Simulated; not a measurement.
Wanted: the native input for a run.

| Quantity | Value |
| --- | --- |
| Task | single point |
| Functional | PBE |
| Potentials or basis | built-in PAW |
| Cutoff | 420 eV (not typed: the program's choice for these potentials) |
| k mesh | 8 × 8 × 9 |
| Occupations | gaussian, width 0.016 eV |
| Spin | no spin polarisation |

The system is TiAs.

```
Ti As
1.0
     3.58633    0.00000    0.00000
     0.00000    3.58633    0.00000
     0.00000    0.00000    2.80932
Ti As
1 1
Direct
  0.00000 0.00000 0.00000
  0.50000 0.50000 0.00000
```

The cell was built by a generator and needn't be a form met in nature.

One way to write it, as run:

input.yaml

```yaml
crystal:
  lattice:
    - [3.58633, 0.0, 0.0]
    - [0.0, 3.58633, 0.0]
    - [0.0, 0.0, 2.80932]
  atoms:
    - { symbol: Ti, position: [0.0, 0.0, 0.0] }
    - { symbol: As, position: [0.5, 0.5, 0.0] }
hamiltonian:
  xc: pbe
  pseudopotentials: { kind: paw }
kpoints:
  mp_grid: { grid: [8, 8, 9] }
scf:
  occupations: { method: gaussian, width: 0.016 }
output:
  forces: true
  stress: true
  eigenvalues: true
  write_density: true
  write_potential: true
  elf: true
  volumetric_format: npy
```

Potentials or basis: built-in PAW.

Launch:

```bash
$ dft run input.yaml --threads 2 --pin off --max-ram 5632MiB --backend cpu --events-out ev --progress --plain --runs-dir out
```

Results of the run:

The pressure is 4.9 GPa. The band gap on the k mesh is none (metal or under the smearing width).

Wall time 1.5 s on 2 threads of Arm Neoverse V2, with other jobs on the host, peak memory 0.34 GiB.
